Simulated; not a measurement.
## zincblende-structured CuAs

Computed with an electronic-structure code (plane waves, PAW, 500 eV cutoff): r²SCAN, scalar-relativistic, no spin polarisation, 10×10×10 k-mesh, Gaussian smearing of 0.05 eV. The datasets are the program's generated set soft_2.

```cif
data_structure
_symmetry_space_group_name_H-M 'F-43m'
_symmetry_Int_Tables_number 216
_cell_length_a 5.3845
_cell_length_b 5.3845
_cell_length_c 5.3845
_cell_angle_alpha 90.000
_cell_angle_beta 90.000
_cell_angle_gamma 90.000
_cell_volume 156.11
loop_
_atom_site_label
_atom_site_type_symbol
_atom_site_symmetry_multiplicity
_atom_site_Wyckoff_symbol
_atom_site_fract_x
_atom_site_fract_y
_atom_site_fract_z
_atom_site_occupancy
Cu1 Cu 4 a 0.00000 0.00000 0.00000 1
As1 As 4 d 0.25000 0.25000 0.75000 1
```

The structure was built from a prototype; whether the compound forms in it isn't claimed.

Question: Which orbitals carry the states at the Fermi level, and how many states are there?

Answer: Within 0.1 eV of it: As 4p 75 %, Cu 3d 21 % (shares among the projected shells; no valence p shell of Cu is among them). The density of states at the Fermi level is about 1.3 states/eV per cell, averaged over 0.3 eV.

Density of states (tetrahedra, averaged over 0.3 eV; states/eV per cell of 2 atoms; energy in eV from the Fermi level; projections on Löwdin-orthogonalised atomic orbitals, summed over sites):

```csv
E,total,Cu 3d,As 4p,Cu 4s,As 4s
-5.50,0.0,0.0,0.0,0.0,0.0
-5.20,0.6,0.2,0.4,0.1,0.0
-4.90,3.1,0.9,1.8,0.4,0.0
-4.60,2.6,1.1,1.2,0.2,0.0
-4.30,1.6,1.0,0.5,0.1,0.0
-4.00,8.4,6.5,1.7,0.1,0.0
-3.70,3.7,2.9,0.7,0.0,0.0
-3.40,3.9,3.8,0.0,0.0,0.0
-3.10,9.5,9.2,0.2,0.1,0.0
-2.80,2.1,1.7,0.2,0.1,0.1
-2.50,1.6,1.2,0.2,0.1,0.1
-2.20,0.8,0.5,0.2,0.0,0.1
-1.90,1.2,0.5,0.5,0.0,0.1
-1.60,1.2,0.5,0.6,0.0,0.1
-1.30,1.2,0.4,0.6,0.0,0.0
-1.00,1.5,0.4,0.9,0.0,0.0
-0.70,1.4,0.4,1.0,0.0,0.0
-0.40,1.4,0.3,0.9,0.0,0.0
-0.10,1.3,0.3,0.9,0.0,0.0
0.20,1.3,0.2,0.9,0.0,0.0
0.50,1.2,0.2,0.9,0.0,0.0
0.80,1.2,0.2,0.9,0.0,0.0
1.10,1.0,0.2,0.8,0.0,0.0
1.40,0.7,0.1,0.5,0.0,0.0
1.70,0.5,0.1,0.4,0.0,0.0
2.00,0.3,0.1,0.3,0.0,0.0
2.30,0.2,0.0,0.2,0.0,0.0
2.60,0.0,0.0,0.0,0.0,0.0
2.90,0.0,0.0,0.0,0.0,0.0
3.20,0.0,0.0,0.0,0.0,0.0
3.50,0.0,0.0,0.0,0.0,0.0
3.80,0.0,0.0,0.0,0.0,0.0
4.10,0.0,0.0,0.0,0.0,0.0
```

Time and hardware: the r2SCAN single point behind this (2 atoms in its input) took 20 s of wall time on 2 threads of Intel Xeon Platinum 8488C (Sapphire Rapids), with a peak memory of 0.54 GiB. Command: `dft run input.yaml --threads 2 --pin off --max-ram 2662MiB --backend cpu --events-out ev --progress --plain --runs-dir out`. The host was shared, and the program was a development build.
